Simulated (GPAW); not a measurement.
# ZrO (Cmmm) in GPAW: convergence with plane-wave cutoff (eV)

Aim: find how far plane-wave cutoff (eV) must go before the results for ZrO settle, at PBE. This setting moves, with any that are tied to it; all else stays.

All numbers are computed with GPAW 26.7.0; they aren't measurements. Logs are shortened: lines on timing, memory, paths and dates and some standing lists are left out, and cuts for length are marked. The log counts tension as positive stress, the text compression.

**1. The crystal as given**

The structure is orthorhombic, space group Cmmm (No. 65). The conventional cell has a = 3.653 Å, b = 5.838 Å, c = 2.620 Å, α = 90.00°, β = 90.00°, γ = 90.00°. Zr (site symmetry mmm) has 2 O at 1.83 Å as nearest neighbours. O (site symmetry mmm) is surrounded by 2 Zr at 1.83 Å.

The cell was built by a generator and needn't be a form met in nature.

**2. With plane-wave cutoff (eV) 300**

Input file run.py:

```python
from ase.dft.bandgap import bandgap
from ase.io import read, write
from ase.units import GPa
from gpaw import GPAW, PW

atoms = read('POSCAR')

calc = GPAW(mode=PW(300),
            xc='PBE',
            kpts={'size': (5, 5, 6), 'gamma': True},
            occupations={'name': 'fermi-dirac', 'width': 0.05},
            nbands=19,
            convergence={'density': 1e-05, 'energy': 1e-05},
            maxiter=100,
            txt='gpaw.txt')
atoms.calc = calc
energy = atoms.get_potential_energy()
forces = atoms.get_forces()
stress = atoms.get_stress()
calc.write('gs.gpw')
write('result.traj', atoms)
print(f'Energy: {energy:.6f} eV')
print('Forces (eV/A):')
print(forces.round(4))
print('Stress (GPa):', (stress / GPa).round(3))
print('Fermi level:', round(calc.get_fermi_level(), 4), 'eV')
print(f'Gap: {bandgap(calc)[0]:.4f} eV, direct: {bandgap(calc, direct=True)[0]:.4f} eV')
```

Input file POSCAR:

```
ZrO
1.0
    1.8266398600     -2.9188492700      0.0000000000
    1.8266398600      2.9188492700      0.0000000000
    0.0000000000      0.0000000000      2.6199383700
Zr O
1 1
Direct
    0.0000000000      0.0000000000      0.0000000000
    0.5000000000      0.5000000000      0.0000000000
```

Potentials or basis: GPAW PAW data sets (gpaw-data 1.2.1), pw.

Run with:

```sh
OMP_NUM_THREADS=1 python run.py
```

gpaw.txt:

```text
__  _  _
 | _ |_)|_||  |
 |__||  | ||/\| - 26.7.0

Input parameters:
  mode=PW(ecut=300.0),
  convergence={'density': 1e-05, 'energy': 1e-05},
  kpts=MonkhorstPack(size=(5, 5, 6), gamma=True),
  maxiter=100,
  nbands=19,
  occupations=Occupations(name='fermi-dirac', width=0.05),
  xc=XC(name='PBE')

Diagonalizing LCAO Hamiltonian
Converting LCAO to pw mode

       Zr  O

Atoms  # Å, Bohr magnetons
|   | symbol |        x |        y |        z |    initial magnetic moments |
|---|--------|----------|----------|----------|-----------------------------|
| 0 |     Zr | 0.000000 | 0.000000 | 0.000000 | ( 0.0000,  0.0000,  0.0000) |
| 1 |      O | 1.826640 | 0.000000 | 0.000000 | ( 0.0000,  0.0000,  0.0000) |

Unit cell  # Å
| periodic |        x |         y |        z |  lengths |     angles |
|----------|----------|-----------|----------|----------|------------|
|      yes | 1.826640 | -2.918849 | 0.000000 | 3.443297 |  90.000000 |
|      yes | 1.826640 |  2.918849 | 0.000000 | 3.443297 |  90.000000 |
|      yes | 0.000000 |  0.000000 | 2.619938 | 2.619938 | 115.922658 |

Number of symmetries: 8
Symmetry operations  # r_c * U_cc + t_c -> r_c
|   | kind |            matrix            |
|---|------|------------------------------|
| 0 |  E   |  1, 0, 0,  0, 1, 0,  0, 0, 1 |
| 1 |  σ   |  1, 0, 0,  0, 1, 0,  0, 0,-1 |
| 2 |  σ   |  0, 1, 0,  1, 0, 0,  0, 0, 1 |
| 3 |  C2  |  0, 1, 0,  1, 0, 0,  0, 0,-1 |
| 4 |  σ   |  0,-1, 0, -1, 0, 0,  0, 0, 1 |
| 5 |  C2  |  0,-1, 0, -1, 0, 0,  0, 0,-1 |
| 6 |  C2  | -1, 0, 0,  0,-1, 0,  0, 0, 1 |
| 7 |  i   | -1, 0, 0,  0,-1, 0,  0, 0,-1 |

BZ-sampling:
  Number of BZ points: 150
  Number of IBZ points: 36

  Monkhorst-Pack size: [5, 5, 6]
  Monkhorst-Pack shift: [0.0, 0.0, 0.08333333333333333]

K-points  # in reciprocal-cell coordinates
|     |                                coordinates |     weight |
|-----|--------------------------------------------|------------|
|   0 | (  0.00000000,   0.00000000,   0.00000000) | 0.00666667 |
|   1 | (  0.00000000,   0.00000000,   0.16666667) | 0.01333333 |
|   2 | (  0.00000000,   0.00000000,   0.33333333) | 0.01333333 |
|   3 | (  0.00000000,   0.00000000,   0.50000000) | 0.00666667 |
|   4 | (  0.20000000,  -0.20000000,   0.00000000) | 0.01333333 |
|   5 | (  0.20000000,  -0.20000000,   0.16666667) | 0.02666667 |
|   6 | (  0.20000000,  -0.20000000,   0.33333333) | 0.02666667 |
|   7 | (  0.20000000,  -0.20000000,   0.50000000) | 0.01333333 |
|   8 | (  0.20000000,   0.00000000,   0.00000000) | 0.02666667 |
|   9 | (  0.20000000,   0.00000000,   0.16666667) | 0.05333333 |
| ... |                                            |            |
|  35 | (  0.40000000,   0.40000000,   0.50000000) | 0.01333333 |

Plane wave coefficients: 341
Cutoff: 300.0 eV

Spin-components: 1 (collinear spins)
Bands:           19
Projectors:      11
Spin-degeneracy: 2
Datatype:        complex128

Parallelization:
  kpt:    1
  domain: 1
  band:   1

Density:
  Valence electrons: 18.0
  Components: 1
  Grid points: [14 14 12]
  Charge: 0.0  # |e|

Potential:
  Grid points: [14 14 12]

species:
  Zr:
    name:    Zirconium
    Z:       40.0
    valence: 12
    core:    28
    charge:  0.0  # [|e|]
    compensation charges:
      type: gauss
      rc: 0.40  # [Å]
      lmax: 2
    cutoffs:
      filter: 2.39  # [Å]
      core: 1.59  # [Å]
    projectors
    | kind |    occ | energy [eV] | rcut [Å] |
    |------|--------|-------------|----------|
    |   4s |  2.000 |     -54.478 |    1.323 |
    |   5s |  2.000 |      -4.438 |    1.323 |
    |   4p |  6.000 |     -32.467 |    1.334 |
    |   5p |  0.000 |      -1.470 |    1.334 |
    |   4d |  2.000 |      -3.600 |    1.244 |
    |    d |        |      23.611 |    1.244 |

    Using partial waves for Zr as LCAO basis

  O:
    name:    Oxygen
    Z:       8.0
    valence: 6
    core:    2
    charge:  0.0  # [|e|]
    compensation charges:
      type: gauss
      rc: 0.21  # [Å]
      lmax: 2
    cutoffs:
      filter: 1.17  # [Å]
      core: 0.83  # [Å]
    projectors
    | kind |    occ | energy [eV] | rcut [Å] |
    |------|--------|-------------|----------|
    |   2s |  2.000 |     -23.961 |    0.688 |
    |   2p |  4.000 |      -9.029 |    0.598 |
    |    s |        |       3.251 |    0.688 |
    |    p |        |      18.182 |    0.598 |
    |    d |        |       0.000 |    0.619 |

    Using partial waves for O as LCAO basis

Reference energy: -99934.423536  # eV

eigensolver:
  PPCG
  Converge bands: occupied
  niter=2

density mixing:
  MSR1-Mixer
  Pratt-step length: 0.05
  Maximum mixing coefficient: 0.75
  Old densities: 10
  SVD Regularization: 0.005
  Good broyden scale: 1.0
  Trust region scale: 1.0
  Backstep threshold: 4.0
  History deletion threshold: 6.0
  Fourier metric: weight=20.0, sigma=0.015

occupation numbers:
  Fermi-Dirac:
    width: 0.0500  # eV

poisson solver:
  ecut: 2400.0  # eV

xc functional:
  name: PBE with 2 nearest neighbor stencil

convergence criteria:
- Maximum integral of absolute [dens]ity change: 1e-05 electrons / valence electron
- Maximum [total energy] change in last 3 cyles: 1e-05 eV / valence electron
- Maximum integral of absolute [eigenst]ate change: 4e-08 eV^2 / valence electron
maximum number of iterations: 100

SCF iterations
|iter     | |      energy | eigst |  dens |
|---------|-|-------------|-------|-------|
|iter:   1| |   -7.535305 | -0.02 |       |
|iter:   2| |   -7.373370 | -2.17 | -1.00 |
|iter:   3| |   -6.729421 | -1.36 | -1.04 |
|iter:   4| |   -6.706802 | -2.47 | -1.67 |
|iter:   5| |   -6.704827 | -3.26 | -2.29 |
|iter:   6| |   -6.704398 | -4.31 | -2.47 |
|iter:   7| |   -6.704447 | -5.65 | -3.13 |
|iter:   8| |   -6.704447c| -7.19 | -3.82 |
|iter:   9| |   -6.704447c| -7.94c| -4.37 |
|iter:  10| |   -6.704447c| -8.85c| -5.22c|

Converged in 10 steps
Energy contributions relative to reference atoms: (reference = -99934.423536)

Energy contributions:
  Kinetic:          23.551340
  Coulomb:         -11.598313
  Zero:             -0.105177
  External:          0.000000
  Xc:              -18.542795
  Entropy:          -0.019006
  Spinorbit:         0.000000
  ----------------------------
  Free energy:      -6.713950
  Extrapolated:     -6.704447

dipole moment: (-13.269211, 0.000000, -17.057296)  # |e|*Ang

Fermi level: 10.037
Eigenvalues  # (at kpt = [0.000, 0.000, 0.000])
| band index |      eig [eV] | occ [0-2] |
|------------|---------------|-----------|
|          0 |       -38.740 |     2.000 |
|        ... |               |           |
|          3 |       -15.366 |     2.000 |
|          4 |       -11.643 |     2.000 |
|          5 |         5.269 |     2.000 |
|          6 |         6.426 |     2.000 |
|          7 |         7.532 |     2.000 |
|          8 |         8.206 |     2.000 |
[... 8 lines left out ...]
|         17 |        27.312 |     0.000 |
|         18 |        28.236 |     0.000 |

No gap
No difference between direct/indirect transitions

Forces  # eV/Ang
|        x |       y |       z |
|----------|---------|---------|
| -0.00000 | 0.00000 | 0.00000 |  # Zr   0
|  0.00000 | 0.00000 | 0.00000 |  # O    1

Stress tensor  # eV/Ang^3
|         x |         y |        z |
|-----------|-----------|----------|
| -0.228976 | -0.000000 | 0.000000 |
| -0.000000 |  0.646393 | 0.000000 |
|  0.000000 |  0.000000 | 0.334034 |

# Writing to gs.gpw (mode='')
```

Run time: 7.4 s. Hardware: 1 thread of Arm Neoverse V1, shared host; peak memory 0.13 GiB.

What came out:

| Item | Value |
| --- | --- |
| Free energy | -6.7139 eV |
| Pressure | -40.1 GPa |
| Band gap on the k mesh | none (metal or under the smearing width) |

**3. With plane-wave cutoff (eV) 350**

Edit run.py of step 2 so:

```diff
@@ -7,3 +7,3 @@
 
-calc = GPAW(mode=PW(300),
+calc = GPAW(mode=PW(350),
             xc='PBE',
```

POSCAR is that of step 2.

Potentials or basis: GPAW PAW data sets (gpaw-data 1.2.1), pw.

Run with:

```sh
OMP_NUM_THREADS=1 python run.py
```

Wall time 7.8 s (1 thread of Arm Neoverse V1, shared host); peak memory 0.13 GiB.

What came out:

| Quantity | Value |
| --- | --- |
| Free energy | -10.2069 eV |
| Pressure | -3.3 GPa |
| Band gap on the k mesh | none (metal or under the smearing width) |

**4. With plane-wave cutoff (eV) 400**

Edit run.py of step 3 so:

```diff
@@ -7,3 +7,3 @@
 
-calc = GPAW(mode=PW(350),
+calc = GPAW(mode=PW(400),
             xc='PBE',
```

POSCAR is that of step 3.

Run with:

```sh
OMP_NUM_THREADS=1 python run.py
```

It took 8.6 s on 1 thread of Arm Neoverse V1, shared host; peak memory 0.13 GiB.

Results:

```yaml
Free_energy: -12.0552 eV
Pressure: 22.5 GPa
Band_gap_on_the_k_mesh: none (metal or under the smearing width)
```

**5. With plane-wave cutoff (eV) 500**

Edit run.py of step 4 so:

```diff
@@ -7,3 +7,3 @@
 
-calc = GPAW(mode=PW(400),
+calc = GPAW(mode=PW(500),
             xc='PBE',
```

POSCAR is that of step 4.

Run with:

```sh
OMP_NUM_THREADS=1 python run.py
```

Run time: 12 s. Hardware: 1 thread of Arm Neoverse V1, shared host; peak memory 0.14 GiB.

What came out:

```
Free energy            : -13.5492 eV
Pressure               : 50.4 GPa
Band gap on the k mesh : none (metal or under the smearing width)
```

**6. With plane-wave cutoff (eV) 600**

Edit run.py of step 5 so:

```diff
@@ -7,3 +7,3 @@
 
-calc = GPAW(mode=PW(500),
+calc = GPAW(mode=PW(600),
             xc='PBE',
```

POSCAR is that of step 5.

Potentials or basis: GPAW PAW data sets (gpaw-data 1.2.1), pw.

Run with:

```sh
OMP_NUM_THREADS=1 python run.py
```

It took 12 s on 1 thread of Arm Neoverse V1, shared host; peak memory 0.14 GiB.

The run converged. Its results:

* Free energy: -13.8994 eV
* Pressure: 59.8 GPa
* Band gap on the k mesh: none (metal or under the smearing width)

**7. With plane-wave cutoff (eV) 700**

Edit run.py of step 6 so:

```diff
@@ -7,3 +7,3 @@
 
-calc = GPAW(mode=PW(600),
+calc = GPAW(mode=PW(700),
             xc='PBE',
```

POSCAR is that of step 6.

Run with:

```sh
OMP_NUM_THREADS=1 python run.py
```

Wall time 18 s (1 thread of Arm Neoverse V1, shared host); peak memory 0.16 GiB.

It converged, with:

* Free energy: -13.9704 eV
* Pressure: 62.5 GPa
* Band gap on the k mesh: none (metal or under the smearing width)

**8. With plane-wave cutoff (eV) 800**

Edit run.py of step 7 so:

```diff
@@ -7,3 +7,3 @@
 
-calc = GPAW(mode=PW(700),
+calc = GPAW(mode=PW(800),
             xc='PBE',
```

POSCAR is that of step 7.

Run with:

```sh
OMP_NUM_THREADS=1 python run.py
```

Run time: 22 s. Hardware: 1 thread of Arm Neoverse V1, shared host; peak memory 0.16 GiB.

The run converged. Its results:

```
Free energy            : -13.9820 eV
Pressure               : 63.1 GPa
Band gap on the k mesh : none (metal or under the smearing width)
```

**9. With plane-wave cutoff (eV) 1000**

Edit run.py of step 8 so:

```diff
@@ -7,3 +7,3 @@
 
-calc = GPAW(mode=PW(800),
+calc = GPAW(mode=PW(1000),
             xc='PBE',
```

POSCAR is that of step 8.

Potentials or basis: GPAW PAW data sets (gpaw-data 1.2.1), pw.

Run with:

```sh
OMP_NUM_THREADS=1 python run.py
```

It took 28 s on 1 thread of Arm Neoverse V1, shared host; peak memory 0.18 GiB.

The run converged. Its results:

```yaml
Free_energy: -13.9832 eV
Pressure: 63.2 GPa
Band_gap_on_the_k_mesh: none (metal or under the smearing width)
```

**10. With plane-wave cutoff (eV) 1200**

Edit run.py of step 9 so:

```diff
@@ -7,3 +7,3 @@
 
-calc = GPAW(mode=PW(1000),
+calc = GPAW(mode=PW(1200),
             xc='PBE',
```

POSCAR is that of step 9.

Run with:

```sh
OMP_NUM_THREADS=1 python run.py
```

It took 37 s on 1 thread of Arm Neoverse V1, shared host; peak memory 0.2 GiB.

It converged, with:

| Property | Result |
| --- | --- |
| Free energy | -13.9838 eV |
| Pressure | 63.2 GPa |
| Band gap on the k mesh | none (metal or under the smearing width) |

**11. The series at a glance**

| plane-wave cutoff (eV) | energy less the tightest run, at zero smearing (meV/atom) | pressure (GPa) | SCF cycles | CPU time (s) | peak memory (GiB) |
| --- | --- | --- | --- | --- | --- |
| 300 | 3635.12 | -40.13 | 10 | 7.2 | 0.13 |
| 350 | 1888.54 | -3.30 | 10 | 7.8 | 0.13 |
| 400 | 964.35 | 22.46 | 10 | 8.5 | 0.13 |
| 500 | 217.34 | 50.35 | 10 | 12 | 0.14 |
| 600 | 42.24 | 59.80 | 10 | 12 | 0.14 |
| 700 | 6.71 | 62.45 | 10 | 18 | 0.16 |
| 800 | 0.91 | 63.08 | 10 | 22 | 0.16 |
| 1000 | 0.32 | 63.17 | 10 | 28 | 0.18 |
| 1200 | 0.00 | 63.16 | 10 | 37 | 0.2 |

Against the tightest run, the energy stays within 1 meV/atom from 800 on; the pressure stays within 0.1 GPa from 800 on. The tightest run that finished is the yardstick and may itself not be fully converged.

Caveats: all runs use coarse meshes; the pressure on the cell as given is tens of GPa.
